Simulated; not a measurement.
**72-atom supercell of alpha-quartz SiO2 with displaced atoms, biaxial strain +0.6 %**

Aim: forces and frontier levels of a cell whose atoms are off their sites, by PBEsol, HSE06 and r²SCAN.

Program: an electronic-structure code, PAW, plane waves. These are calculated values, not measurements.

## Step 1: Starting point

72 atoms (24 Si, 48 O); a = 9.961 Å, b = 9.961 Å, c = 10.886 Å, α = 90.00°, β = 90.00°, γ = 120.00°. All atoms were shaken off their sites by about 0.08 Å along each axis.

The runs, in order: (2) PBEsol single point at the Γ point alone, on 1 × NVIDIA GB300 with 8 threads of Arm Neoverse-V2; (3) HSE06 single point at the Γ point alone, on 1 × NVIDIA GB300 with 8 threads of Arm Neoverse-V2; (4) r²SCAN single point at the Γ point alone, on 1 × NVIDIA GB300 with 8 threads of Arm Neoverse-V2.

## Step 2: PBEsol on the given atoms

The input, in.yaml:

```yaml
crystal:
  lattice:
    - [9.961049, 0.000000, 0.000000]
    - [-4.980524, 8.626521, 0.000000]
    - [0.000000, 0.000000, 10.885880]
  atoms:
    - { symbol: Si, position: [0.245929, 0.006583, 0.161259] }
    - { symbol: Si, position: [0.238549, 0.011558, 0.674727] }
    - { symbol: Si, position: [0.241717, 0.503376, 0.154836] }
    - { symbol: Si, position: [0.225985, 0.497235, 0.661937] }
    - { symbol: Si, position: [0.746397, 0.015958, 0.172580] }
    - { symbol: Si, position: [0.726912, 0.983896, 0.660445] }
    - { symbol: Si, position: [0.731089, 0.494998, 0.163993] }
    - { symbol: Si, position: [0.752357, 0.512286, 0.664045] }
    - { symbol: Si, position: [0.999236, 0.235584, 0.338363] }
    - { symbol: Si, position: [0.993615, 0.232190, 0.827545] }
    - { symbol: Si, position: [0.997190, 0.742075, 0.334922] }
    - { symbol: Si, position: [0.995938, 0.737905, 0.837824] }
    - { symbol: Si, position: [0.493111, 0.213342, 0.318635] }
    - { symbol: Si, position: [0.502891, 0.236143, 0.831343] }
    - { symbol: Si, position: [0.506491, 0.728707, 0.329492] }
    - { symbol: Si, position: [0.497740, 0.719180, 0.850785] }
    - { symbol: Si, position: [0.265722, 0.262585, 0.007496] }
    - { symbol: Si, position: [0.266243, 0.273975, 0.498508] }
    - { symbol: Si, position: [0.258939, 0.764463, 0.998588] }
    - { symbol: Si, position: [0.282116, 0.774245, 0.491423] }
    - { symbol: Si, position: [0.765595, 0.264574, 0.001293] }
    - { symbol: Si, position: [0.781093, 0.282751, 0.502609] }
    - { symbol: Si, position: [0.765422, 0.754912, 0.998210] }
    - { symbol: Si, position: [0.762125, 0.762480, 0.492583] }
    - { symbol: O, position: [0.201023, 0.143931, 0.093025] }
    - { symbol: O, position: [0.204314, 0.111381, 0.607577] }
    - { symbol: O, position: [0.192990, 0.616913, 0.121213] }
    - { symbol: O, position: [0.191672, 0.637620, 0.604943] }
    - { symbol: O, position: [0.716070, 0.140995, 0.105320] }
    - { symbol: O, position: [0.708224, 0.135966, 0.604333] }
    - { symbol: O, position: [0.716965, 0.648890, 0.117381] }
    - { symbol: O, position: [0.732206, 0.629563, 0.609842] }
    - { symbol: O, position: [0.363663, 0.076147, 0.268450] }
    - { symbol: O, position: [0.372006, 0.089113, 0.768667] }
    - { symbol: O, position: [0.363265, 0.575109, 0.279509] }
    - { symbol: O, position: [0.366420, 0.553148, 0.781374] }
    - { symbol: O, position: [0.878336, 0.080809, 0.275249] }
    - { symbol: O, position: [0.872168, 0.075182, 0.772727] }
    - { symbol: O, position: [0.872864, 0.582967, 0.278119] }
    - { symbol: O, position: [0.852721, 0.553895, 0.773738] }
    - { symbol: O, position: [0.418365, 0.290031, 0.446693] }
    - { symbol: O, position: [0.415949, 0.293804, 0.936659] }
    - { symbol: O, position: [0.434666, 0.807835, 0.441703] }
    - { symbol: O, position: [0.437807, 0.810407, 0.930491] }
    - { symbol: O, position: [0.930474, 0.287104, 0.440235] }
    - { symbol: O, position: [0.910350, 0.297377, 0.960056] }
    - { symbol: O, position: [0.920018, 0.782001, 0.445128] }
    - { symbol: O, position: [0.918783, 0.788900, 0.938779] }
    - { symbol: O, position: [0.128434, 0.184739, 0.395762] }
    - { symbol: O, position: [0.127680, 0.204010, 0.902824] }
    - { symbol: O, position: [0.145202, 0.717322, 0.396421] }
    - { symbol: O, position: [0.128772, 0.709352, 0.906982] }
    - { symbol: O, position: [0.626118, 0.206860, 0.379239] }
    - { symbol: O, position: [0.633500, 0.205430, 0.882154] }
    - { symbol: O, position: [0.622140, 0.688223, 0.402865] }
    - { symbol: O, position: [0.636460, 0.701696, 0.891822] }
    - { symbol: O, position: [0.074979, 0.382570, 0.218213] }
    - { symbol: O, position: [0.075131, 0.382873, 0.712125] }
    - { symbol: O, position: [0.062717, 0.848411, 0.235051] }
    - { symbol: O, position: [0.069253, 0.870321, 0.723670] }
    - { symbol: O, position: [0.580911, 0.366464, 0.217602] }
    - { symbol: O, position: [0.579206, 0.374600, 0.729063] }
    - { symbol: O, position: [0.580640, 0.865011, 0.237349] }
    - { symbol: O, position: [0.564874, 0.851306, 0.718993] }
    - { symbol: O, position: [0.285596, 0.432096, 0.063610] }
    - { symbol: O, position: [0.306997, 0.446155, 0.573269] }
    - { symbol: O, position: [0.296104, 0.928364, 0.051781] }
    - { symbol: O, position: [0.300373, 0.947049, 0.556098] }
    - { symbol: O, position: [0.772724, 0.414238, 0.049385] }
    - { symbol: O, position: [0.776728, 0.410942, 0.567454] }
    - { symbol: O, position: [0.791468, 0.938191, 0.057508] }
    - { symbol: O, position: [0.798969, 0.929742, 0.557893] }
kpoints:
  mp_grid: { grid: [1, 1, 1] }
hamiltonian:
  xc: pbesol
scf:
  occupations: { method: fermi_dirac, width: 0.01 }
output:
  forces: true
  eigenvalues: true
  stress: true
  populations: true
  eigenstates: { kpoints: [[0, 0, 0]], e_range: [-6.0, 6.0], localisation: true }
```

The log of this run was not kept. Its report gave:

| item | value |
| --- | --- |
| plane waves | 18253 |
| k points | 1 |
| bands | 264 |
| electrons | 384 |
| SCF iterations | 9 |
| free energy (eV) | -41892.7594 |
| E at zero smearing (eV) | -41892.7594 |
| Fermi energy (eV) | 5.407 |
| largest force (eV/Å) | 18.659 on atom 25 |
| pressure (GPa) | 6.38 |

Wall time 2.7 s (1 × NVIDIA GB300 with 8 threads of Arm Neoverse-V2, shared host); peak host memory 1.9 GiB.

At the Γ point alone the filled levels end at 3.672 eV and the empty ones begin at 7.142 eV, a spacing of 3.47 eV.

The states next to the gap (eigenstates.tsv), from the top filled level:

| level (eV) | spin | filling | atoms sharing it | main element | its share | largest atom |
| --- | --- | --- | --- | --- | --- | --- |
| -0.43 | both | 2.00 | 3.3 | O | 0.95 | O68 (0.52) |
| 0.00 | both | 2.00 | 2.2 | O | 0.96 | O68 (0.67) |
| 3.47 | both | 0.00 | 41.8 | O | 0.69 | – |

Forces on the displaced atoms, rms: Si 8.55, O 7.29 eV/Å; the largest is 18.66 eV/Å.

## Step 3: HSE06 single point

Changes to in.yaml since step 2:

```diff
@@ -81,3 +81,3 @@
 hamiltonian:
-  xc: pbesol
+  xc: hse06
 scf:
@@ -87,3 +87,2 @@
   eigenvalues: true
-  stress: true
   populations: true
```

The log of this run was not kept. Its report gave:

| item | value |
| --- | --- |
| plane waves | 18253 |
| k points | 1 |
| bands | 264 |
| electrons | 384 |
| SCF iterations | 15 |
| outer exchange loops | 2 |
| free energy (eV) | -42559.0652 |
| E at zero smearing (eV) | -42559.0652 |
| Fermi energy (eV) | 5.190 |
| largest force (eV/Å) | 18.824 on atom 25 |

It took 16 s on 1 × NVIDIA GB300 with 8 threads of Arm Neoverse-V2, shared host; peak host memory 3.2 GiB.

Top filled level 2.526 eV, lowest empty level 7.855 eV: 5.33 eV apart at the Γ point alone.

The states next to the gap (eigenstates.tsv), from the top filled level:

| level (eV) | spin | filling | atoms sharing it | main element | its share | largest atom |
| --- | --- | --- | --- | --- | --- | --- |
| -0.42 | both | 2.00 | 3.0 | O | 0.95 | O68 (0.55) |
| 0.00 | both | 2.00 | 2.1 | O | 0.96 | O68 (0.67) |
| 5.33 | both | 0.00 | 45.2 | O | 0.70 | – |

Root-mean-square force by element: Si 8.64, O 7.36 eV/Å; the largest is 18.82 eV/Å.

Against PBEsol, the force components have a slope of 1.010 and differ by 0.163 eV/Å rms.

## Step 4: r²SCAN on the same atoms

Changes to in.yaml since step 3:

```diff
@@ -81,3 +81,3 @@
 hamiltonian:
-  xc: hse06
+  xc: r2scan
 scf:
```

The log of this run was not kept. Its report gave:

| item | value |
| --- | --- |
| plane waves | 23727 |
| k points | 1 |
| bands | 264 |
| electrons | 384 |
| SCF iterations | 9 |
| free energy (eV) | -42695.4489 |
| E at zero smearing (eV) | -42695.4489 |
| Fermi energy (eV) | 5.463 |
| largest force (eV/Å) | 18.764 on atom 25 |

It took 4.6 s on 1 × NVIDIA GB300 with 8 threads of Arm Neoverse-V2, shared host; peak host memory 3 GiB.

Top filled level 3.380 eV, lowest empty level 7.546 eV: 4.17 eV apart at the Γ point alone.

Frontier states and how far they spread:

| level (eV) | spin | filling | atoms sharing it | main element | its share | largest atom |
| --- | --- | --- | --- | --- | --- | --- |
| -0.44 | both | 2.00 | 3.1 | O | 0.95 | O68 (0.54) |
| 0.00 | both | 2.00 | 2.1 | O | 0.96 | O68 (0.68) |
| 4.17 | both | 0.00 | 45.5 | O | 0.70 | – |

Forces on the displaced atoms, rms: Si 8.61, O 7.34 eV/Å; the largest is 18.76 eV/Å.

Against PBEsol, the force components have a slope of 1.007 and differ by 0.121 eV/Å rms.

## Step 5: Summary of results

```
 level         time  top filled to lowest empty (eV)  pressure (GPa)  force change (eV/Å rms)
PBEsol  2.7 s (GPU)                             3.47            6.38                        0
 HSE06   16 s (GPU)                             5.33               -                    0.163
r²SCAN  4.6 s (GPU)                             4.17               -                    0.121
```

**What this shows.** At the same k points, PBEsol gives a spacing 1.86 eV smaller and r²SCAN gives a spacing 1.16 eV smaller than the 5.33 eV of HSE06. The price of HSE06 is about 6.1 times the time of PBEsol here. HSE06 forces are 1 % stiffer than those of PBEsol by the slope, and differ by 0.16 eV/Å rms. With one k point the spacing samples only the states that fold onto it, so it can exceed the gap over the zone.
